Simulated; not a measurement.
The elements of this relaxed trial crystal are hidden behind letters.

```
lattice vectors (Å)
   3.4693    2.0030    2.1466
  -3.4693    2.0030    2.1466
   0.0000   -4.0060    2.1466
fractional positions
X 0.9238 0.9238 0.9238
Z 0.8409 0.3747 0.3747
Z 0.3747 0.8409 0.3747
Z 0.3747 0.3747 0.8409
Q 0.6109 0.6109 0.6109
```

Method: DFT PBE, scalar-relativistic, plane waves, PAW. Plane waves to 420 eV, a 6×6×6 mesh through Γ for the 5-atom cell and 0.10 eV Gaussian smearing; no spin polarisation.

```
Space group                              : R3m (No. 160)
Conventional cell                        : a = 6.939 Å, c = 6.440 Å
Volume per atom                          : 17.90 Å³
Density                                  : 4.75 g/cm³
Energy over the elements                 : +0.16 eV/atom
Gap on the 6×6×6 mesh of the 5-atom cell : 0 eV (a metal)
```

Energies are uncorrected and count from the elements' standard states at the same level.

Question: X is an s-block element of period 3, Z is a p-block element of period 4 and Q is a p-block element of period 2. Which elements are they?

Answer: X = Mg, Z = Ge, Q = N, so the formula is MgGe3N. Density times volume gives a mean mass of 4.75 × 17.90/1.6605 = 51.2 u per atom, and this set has 51.2 u. Among the elements that the hints allow, noble gases aside, only these give it. Around Mg lie 1 N at 2.01 Å and 3 Ge at 2.77 Å; around Ge lie 1 N at 1.94 Å and 1 Mg at 2.77 Å; around N lie 3 Ge at 1.94 Å and 1 Mg at 2.01 Å.

A structure relaxed within its symmetry needn't be a true minimum. Another cell of the same search, in P3m1, lies 164 meV/atom lower, so this cell isn't the stable form at this level.

Time and hardware: 4 of the runs behind this (inputs of 5 atoms; 1 unconverged or failed) lasted 45 s to 3.8 min of wall time each, on one thread of Intel Xeon at 2.5 GHz (Skylake/Cascade Lake). Launch command: `dft run input.yaml --threads 1 --pin off --max-ram 2560MiB --backend cpu --events-out ev --progress --plain --runs-dir out`. The hosts were shared, and the program was a development build.
